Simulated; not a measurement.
Computed with DFT PBE, scalar-relativistic, plane waves, PAW. Settings: cutoff 420 eV, Γ-centred meshes spaced at most about 0.3 Å⁻¹, and about 0.25 Å⁻¹ or finer for metals (2π included), Gaussian smearing. No spin polarisation.

Each guess is relaxed in cell and atoms at zero pressure, on a coarse mesh first where it starts far from rest and then on a converged one. The steps can't lower the symmetry of the start, but it can rise. Energies are static (0 K, no zero-point motion).

Two unrelaxed guesses for ScGaTeSe₂:

A.

Space group P-6m2 (No. 187). a = 5.338 Å, b = 5.338 Å, c = 5.958 Å, α = 90.00°, β = 90.00°, γ = 120.00°
| atom | site | symmetry | x | y | z |
| --- | --- | --- | --- | --- | --- |
| Sc | 1a | -6m2 | 0.0000 | 0.0000 | 0.0000 |
| Ga | 1e | -6m2 | 0.6667 | 0.3333 | 0.0000 |
| Te | 1b | -6m2 | 0.0000 | 0.0000 | 0.5000 |
| Se | 2h | 3m. | 0.3333 | 0.6667 | 0.3140 |

B.

Space group P-6m2 (No. 187). a = 4.049 Å, b = 4.049 Å, c = 9.322 Å, α = 90.00°, β = 90.00°, γ = 120.00°
```csv
atom,site,symmetry,x,y,z
Sc,1a,-6m2,0.0000,0.0000,0.0000
Ga,1b,-6m2,0.0000,0.0000,0.5000
Te,1d,-6m2,0.3333,0.6667,0.5000
Se,2h,3m.,0.3333,0.6667,0.2248
```

Question: Do they relax into the same structure? If not, which is lower?

Answer: No. B ends lower, by 276 meV/atom. A: P-6m2 at 29.4 Å³/atom → P-6m2 at 25.2 Å³/atom; B: P-6m2 at 26.5 Å³/atom → P-6m2 at 32.6 Å³/atom. Counting Se or Te atoms around Ga and Sc (for each partner element, those within 1.25 times its shortest distance or 1.15 times the sum of covalent radii, where it is the nearest in units of that sum or under 1.3; a plus sign parts groups by distance over the sum of covalent radii; the shortest distance is added where it exceeds 1.18 times the sum of covalent radii), the end of A has Sc 2+6, Ga 6 from 3.2 Å and the end of B has Sc 6, Ga 3. End of A. Conventional cell: a = 5.043 Å, c = 5.727 Å. Sc is surrounded by 2 Te at 2.86 Å, 3 Ga at 2.91 Å and 6 Se at 3.21 Å; Ga has 3 Sc at 2.91 Å and 6 Se at 3.21 Å; around Te lie 2 Sc at 2.86 Å and 6 Se at 3.28 Å; Se is surrounded by 1 Se at 2.70 Å, 1 Se at 3.02 Å, 3 Ga at 3.21 Å, 3 Sc at 3.21 Å and 3 Te at 3.28 Å. End of B. Conventional cell: a = 4.402 Å, c = 9.724 Å. Around Sc lie 6 Se at 2.92 Å; around Ga lie 3 Te at 2.54 Å; around Te lie 3 Ga at 2.54 Å and 2 Se at 3.43 Å; around Se lie 1 Se at 2.86 Å, 3 Sc at 2.92 Å and 1 Te at 3.43 Å.

Ends held by symmetry can be saddle points. Neither end is the lowest form computed: that has space group P3m1 (No. 156) and lies 0.47 eV/atom below the better end. No dispersion correction is applied, so the spacing and binding between layers, chains or molecules are poorly described (P-6m2 at 32.6 Å³/atom), and this can change margins and order among such cells. Spin–orbit coupling, which can matter for Te, is left out. Some structure types and database cells were kept out of the candidates from the start, so a known form may be missing.
